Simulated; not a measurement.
## Phases of AgF at 100 GPa

Structure types of AgF are relaxed in primitive cells with their symmetry kept at 100 GPa, on PAW files; LAPW relaxes the small cells further and takes the PAW cell for the others (marked *). The enthalpy is E + pV at zero temperature, without zero-point motion. Only the types listed were tried, and differences under about 5 meV/atom are mesh noise. Not among the end structures: rocksalt, which may lie lower.

Computed with an electronic-structure code; functional r²SCAN, scalar-relativistic. Settings: Fermi–Dirac smearing of 0.08 eV, no spin polarisation. Methods: LAPW: all electrons, basis error target 0.5 meV/atom; PAW: frozen-core files, cutoff 500 eV.

k meshes: CsCl 15×15×15, zincblende 16×16×16, NiAs 11×11×6, WC 17×17×15.

The PAW files were made under PBE.

**Question.** Which type is lowest in enthalpy, and by how much?

**Answer.** CsCl, 188 meV/atom below distorted WC. The whole table:

```
start type                   ends as          a, b, c (Å)  V (Å³/atom)  H − H(lowest), LAPW (meV/atom)  same, PAW
      CsCl               CsCl, Pm-3m  2.615, 2.615, 2.615         8.94                             0.0        0.0
zincblende         zincblende, F-43m  4.480, 4.480, 4.480        11.24                          2138.9     2144.3
     NiAs*  distorted NiAs, P6_3/mmc  2.525, 2.525, 6.635         9.16                           218.8      218.5
        WC       distorted WC, P-6m2  2.532, 2.532, 3.291         9.13                           188.5      188.4
```

**Question.** Split the lead of CsCl over distorted WC into energy and pV.

**Answer.** For distorted WC less CsCl: ΔE = +67.5 meV/atom, and p·ΔV = 100 GPa × +0.1939 Å³ × 6.242 meV/(GPa·Å³) = +121.0 meV/atom, together 188.5 meV/atom. CsCl wins on both counts.

Time and hardware: 8 timed runs behind this (inputs of 2 to 4 atoms) took 9.6 s to 1.7 min of wall time each (median 43 s), on 2 threads of Arm Neoverse V2. Launch command: `dft run input.yaml --threads 2 --pin off --max-ram 5120MiB --backend cpu --events-out ev --progress --plain --runs-dir out`. The hosts were shared, so the times are rough. The program was a development build.
